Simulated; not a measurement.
# Two states of YCr

```
CELL_PARAMETERS angstrom
3.49350 3.54557 -3.53349
-3.74865 3.75400 3.48677
3.74375 -0.15094 3.63281
ATOMIC_POSITIONS crystal
Cr 0.98129 0.99758 0.98860
Cr 0.48582 0.48714 0.03219
Y 0.77090 0.25458 0.51798
Cr 0.23772 0.75770 0.51022
Y 0.24359 0.25212 0.49480
Y 0.76377 0.74190 0.52005
Cr 0.51985 0.00406 0.03424
Y 0.98613 0.46777 0.99865
```

The numbers come from plane-wave PAW DFT: r2SCAN, with U_eff = 6.2 eV on Cr d (all-electron-ortho-atomic projectors), 500 eV, 3×3×4 (shifted by 0.5, 0, 0.5 steps) k points, fermi-dirac occupations (width 0.1132 eV). Nothing was relaxed.

State A: Cr1 up, Cr2 up, Cr4 down, Cr7 down (collinear spin). State B: Cr1 up, Cr2 down, Cr4 up, Cr7 down (collinear spin).

**Question.** Which state is lower, and how do they differ?

**Answer.** State A is lower by 9.9 meV an atom at zero smearing; in free energy at this smearing B lies +8.9 meV an atom from A. So small a gap isn't resolved on this mesh where a state is a metal.

```tsv
state	free energy (meV/atom)	largest moment in a small sphere (μB)	net moment (μB/cell)	gap on mesh (eV)	pressure (GPa)	largest force (eV/Å)
A	0.0	4.43	0.41	metal	8.0	1.52
B	8.9	4.45	0.87	metal	8.3	1.61
```

Origin: a cell with a point defect, so it need not be a known compound. Caveats: the k mesh is coarse if the cell is a metal; atoms or cell far from equilibrium.

Run times: of two timed runs behind this (inputs of 8 atoms), the shorter took 88 s of wall time and the longer 89 s, on one thread (processor not recorded). The program was a development build.
